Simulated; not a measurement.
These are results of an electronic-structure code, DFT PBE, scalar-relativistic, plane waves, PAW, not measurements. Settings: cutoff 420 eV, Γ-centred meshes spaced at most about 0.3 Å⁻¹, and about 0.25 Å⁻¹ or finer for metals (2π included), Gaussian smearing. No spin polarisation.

Temperature and zero-point effects are left out.

Two forms of Al₅Ni₃Pt₂ were relaxed alike.

A. Space group P4/mmm (No. 123), tetragonal, a = 2.976 Å, c = 14.882 Å. Al on a site of symmetry 4mm has 4 Ni at 2.52 Å, 4 Pt at 2.66 Å, 1 Al at 2.79 Å, 4 Al at 2.98 Å and 1 Al at 3.26 Å; around Al on a second site of symmetry 4mm lie 4 Ni at 2.52 Å, 4 Pt at 2.66 Å, 1 Al at 2.78 Å, 4 Al at 2.98 Å and 1 Al at 3.26 Å; Al on a site of symmetry 4/mmm has 8 Ni at 2.54 Å, 2 Al at 2.79 Å and 4 Al at 2.98 Å; Ni on a site of symmetry 4mm is surrounded by 8 Al at 2.52–2.54 Å, 5 Ni at 2.83–2.98 Å and 1 Pt at 3.00 Å; Pt has 8 Al at 2.66 Å, 4 Pt at 2.98 Å and 2 Ni at 3.00–3.03 Å; 1 more site not described.

B. Space group P4/mmm (No. 123), tetragonal, a = 2.936 Å, c = 15.289 Å. Al on a site of symmetry 4mm is surrounded by 4 Ni at 2.52 Å, 4 Pt at 2.68 Å, 5 Al at 2.84–2.94 Å and 1 Al at 3.38 Å; Al on a site of symmetry 4/mmm has 8 Pt at 2.68 Å, 4 Al at 2.94 Å and 2 Al at 3.38 Å; around Al on a second site of symmetry 4mm lie 8 Ni at 2.51–2.52 Å and 6 Al at 2.84–2.94 Å; around Ni on a site of symmetry 4mm lie 8 Al at 2.51–2.52 Å, 5 Ni at 2.84–2.94 Å and 1 Pt at 3.11 Å; Pt is surrounded by 8 Al at 2.68 Å, 4 Pt at 2.94 Å, 1 Ni at 3.11 Å and 1 Pt at 3.38 Å; 1 more site not described.

Question: Which would you expect to be lower, and how large is the difference?

Answer: They are level within the accuracy (3 meV/atom apart, with A the lower in these runs). A has space group P4/mmm (No. 123), 13.2 Å³/atom and no gap on its mesh; B has space group P4/mmm (No. 123), 13.2 Å³/atom and no gap. Counting all near atoms (those within 1.25 times the shortest distance at each site; a plus sign parts nearer from farther groups; a slash parts the counts of unlike sites), A has Al 13/8+6, Ni 8+6, Pt 8+6 and B has Al 12/13/8+6, Ni 8+6, Pt 13. Both come from invented guesses. Shaken at random and relaxed again, B came back.

For metals, differences of a few meV/atom aren't resolved. Spin–orbit coupling, which can matter for Pt, is left out. Cells without such a test can be saddle points.
